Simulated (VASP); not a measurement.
# AlN, projections on local functions: which settings are enough?

AlN, P6_3mc (no. 186), 4 atoms in the cell. PBE, projections on local functions; PAW potentials Al, N (PBE set). VASP 6.6.1.

Wanted: filling of the local functions (per spin) within 0.005.

POSCAR:
```
AlN
1.0
    3.1130000000      0.0000000000      0.0000000000
   -1.5565000000      2.6959370820      0.0000000000
    0.0000000000      0.0000000000      4.9810000000
Al N
2 2
Direct
    0.6666666667      0.3333333333      0.5000000000
    0.3333333333      0.6666666667      0.0000000000
    0.6666666667      0.3333333333      0.8800000000
    0.3333333333      0.6666666667      0.3800000000
```

The series start from Cutoff ENCUT (eV): 500; k mesh: 7 × 7 × 4. Each series keeps the choices made before it, and each single choice may use up half of a tolerance. Times cover all steps of a run.

## Cutoff ENCUT (eV)

| Cutoff ENCUT (eV) | Filling of the local functions (per spin), largest deviation | Time (s) |
|---|---|---|
| 300 | 0.0230 | 4.3 |
| 400 | 0.0080 | 5.0 |
| 500 | 0.0043 | 6.4 |
| 700 (reference) | 0.0000 | 9.5 |

## k mesh

| k mesh | Filling of the local functions (per spin), largest deviation | Time (s) |
|---|---|---|
| 4 × 4 × 3 | 0.0010 | 5.6 |
| 7 × 7 × 4 | 0.0001 | 9.5 |
| 10 × 10 × 6 (reference) | 0.0000 | 19 |

## Question

The rows run from the loosest to the tightest. For each series: choose the loosest value from which every tighter one stays within half of the tolerance.

## Answer

- Cutoff ENCUT (eV): 700, the tightest run, since the next looser one is off by more than half of the tolerance (convergence isn't shown beyond it)
- k mesh: 4 × 4 × 3

## All choices together

| Input | Filling of the local functions (per spin), largest deviation |
|---|---|
| program defaults, k points 0.5 per Å apart (naive) | 0.0092 |
| chosen settings | 0.0010 |
| reference settings throughout | 0.0000 |

The chosen settings stay within the tolerance of the reference run, but the reference itself isn't shown to be converged in: Cutoff ENCUT (eV).

## The input

INCAR.step1:
```
SYSTEM = AlN
ALGO = Normal ; EDIFF = 1E-6
ENCUT = 700 ; GGA = PE
ISMEAR = 0 ; KPAR = 4
LASPH = .True. ; LCHARG = .False.
LREAL = .False. ; LWAVE = .True.
NBANDS = 20 ; NELM = 120
PREC = Accurate ; SIGMA = 0.02
```

INCAR.step2:
```
SYSTEM = AlN
PREC = Accurate
ENCUT = 700
EDIFF = 1E-6
ISMEAR = 0
SIGMA = 0.02
LASPH = .True.
LREAL = .False.
ALGO = None
NELM = 1
LCHARG = .False.
NBANDS = 20
GGA = PE
ISTART = 1
LWAVE = .False.
LOCPROJ = "1 2 : s : Pr
1 2 : p : Pr
3 4 : s : Pr
3 4 : p : Pr"
```

INCAR.step3:
```
SYSTEM = AlN
PREC = Accurate
ENCUT = 700
EDIFF = 1E-6
ISMEAR = 0
SIGMA = 0.02
LASPH = .True.
LREAL = .False.
ALGO = None
NELM = 1
LCHARG = .False.
NBANDS = 20
GGA = PE
ISTART = 1
LWAVE = .False.
LOCPROJ = "1 2 : s : Hy 1 2.0
1 2 : p : Hy 1 2.0
3 4 : s : Hy 1 2.0
3 4 : p : Hy 1 2.0"
```

KPOINTS:
```
Automatic mesh
0
Gamma
  4 4 3
  0 0 0
```

Commands (each step's output is kept before the next begins):
```
cat potpaw_PBE.64/Al/POTCAR potpaw_PBE.64/N/POTCAR > POTCAR
cp INCAR.step1 INCAR
mpirun -np 4 vasp_std > vasp.out
cp INCAR.step2 INCAR
mpirun -np 1 vasp_std > vasp.out
cp INCAR.step3 INCAR
mpirun -np 1 vasp_std > vasp.out
```

Limits: the functions overlap and don't span all filled states, so the fillings needn't add up to the electrons.

The chosen input took VASP 6.6.1 5.6 s on 4 cores (AMD EPYC 9R45 (Zen 5)), a shared host.

## An input that fails: hybrid orbitals asked of PAW projectors

VASP's message: LPRJ_READER ERROR: function: 1 is not a simple spherical harmonic L= -3.

Changes against the starting input:
```
(step 2)
- LOCPROJ = "1 2 : s : Pr
1 2 : p : Pr
3 4 : s : Pr
3 4 : p : Pr"
+ LOCPROJ = 1 : sp3 : Pr
```
